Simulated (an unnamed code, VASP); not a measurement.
## MgS: VASP beside the unnamed code

```
CELL_PARAMETERS angstrom
3.62123 0.00000 0.00000
-1.81062 3.13608 0.00000
0.00000 0.00000 6.56389
ATOMIC_POSITIONS crystal
Mg 0.00000 0.00000 0.00000
Mg 0.33333 0.66667 0.50000
S 0.66667 0.33333 0.25000
S 0.66667 0.33333 0.75000
```

Alike in both runs: functional PBE; k mesh 9 × 9 × 6; occupations gaussian, width 0.02 eV; no spin polarisation.

The unnamed code relaxed the structure, and its values are those at the end. VASP's run is a single point on that final structure, the one shown.

|  | VASP | unnamed code |
| --- | --- | --- |
| version | VASP 6.6.1 | unnamed code |
| potentials or method | VASP PAW PBE potentials, release 64 (Mg, S) | scalar-relativistic, plane waves, PAW |
| plane-wave cutoff (eV) | 520 | 420 |
| valence electrons in the cell | 16 | 32 |

The unnamed code gave:

```
gap on the k mesh at the Fermi level (eV) : 1.21
least direct gap on the mesh (eV)         : 1.28
pressure (GPa)                            : 0.0
```

Which values does VASP return?

gap on the k mesh at the Fermi level (eV): 1.19; least direct gap on the mesh (eV): 1.26; pressure (GPa): -0.2.

The two sets of potentials don't hold the same shells in valence.

Caveats: an odd mesh through Γ misses points on the zone boundary, where band edges often lie. PBE gaps usually lie below the measured ones, often by a third to a half.

Run times:

|  | VASP | unnamed code |
| --- | --- | --- |
| wall time | not given | 22 s |
| run on | 1 core | 1 thread |
| processor | Intel Xeon 6975P-C (Granite Rapids) | Arm Neoverse V1 |
| launch command | `mpirun -np 1 vasp_std > vasp.out` | `dft run input.yaml --threads 1 --pin off --max-ram 2560MiB --backend cpu --events-out ev --progress --plain --runs-dir out` |

Each run was timed once on a shared host, so it is rough. The unnamed code's time covers its whole relaxation, of 6 steps. The unnamed code was a development build.
